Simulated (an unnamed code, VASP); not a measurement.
# Two plane-wave programs on AlP

```
Al P
1.0
     3.95548    0.00000    0.00000
     0.00000    5.59390    0.00000
     0.00000    0.00000    3.77667
Al P
2 2
Direct
  0.00000 0.00303 0.00000
  0.50000 0.50303 0.50000
  0.50000 0.24697 0.00000
  0.00000 0.74697 0.50000
```

The cell was built by a generator and needn't be a form met in nature.

Alike in both runs: functional LDA; k mesh 8 × 6 × 8; occupations gaussian, width 0.02 eV; no spin polarisation.

The unnamed code relaxed the structure, and its values are those at the end. VASP's run is a single point on that final structure, the one shown.

|  | VASP | unnamed code |
| --- | --- | --- |
| version | VASP 6.6.1 | unnamed code |
| potentials or method | VASP PAW LDA potentials, release 64 (Al, P) | scalar-relativistic, plane waves, PAW |
| plane-wave cutoff (eV) | 520 | 420 |
| valence electrons in the cell | 16 | 16 |

|  | VASP | unnamed code | unnamed code less VASP |
| --- | --- | --- | --- |
| gap on the k mesh at the Fermi level (eV) | 1.21 | 1.22 | +0.005 |
| least direct gap on the mesh (eV) | 1.23 | 1.24 | +0.005 |
| pressure (GPa) | -3.4 | -3.4 | -0.04 |

The unnamed code warned: «pseudo_functional_mismatch».

A k mesh can miss the band edges. As with any semilocal functional, this LDA gap is likely too small.

Cost of the runs:

|  | unnamed code | VASP |
| --- | --- | --- |
| wall time | 20 s | not given |
| run on | 4 threads | 1 core |
| processor | Intel Xeon Platinum 8259CL (Skylake/Cascade Lake) | Intel Xeon Platinum 8488C (Sapphire Rapids) |
| launch command | `dft run input.yaml --threads 4 --pin off --max-ram 10240MiB --backend cpu --events-out ev --progress --plain --runs-dir out` | `mpirun -np 1 vasp_std > vasp.out` |

Each run was timed once on a host shared with other jobs, which can slow it. The unnamed code's time covers its whole relaxation, of 5 steps. The unnamed code was a development build. These times show the scale of the cost.
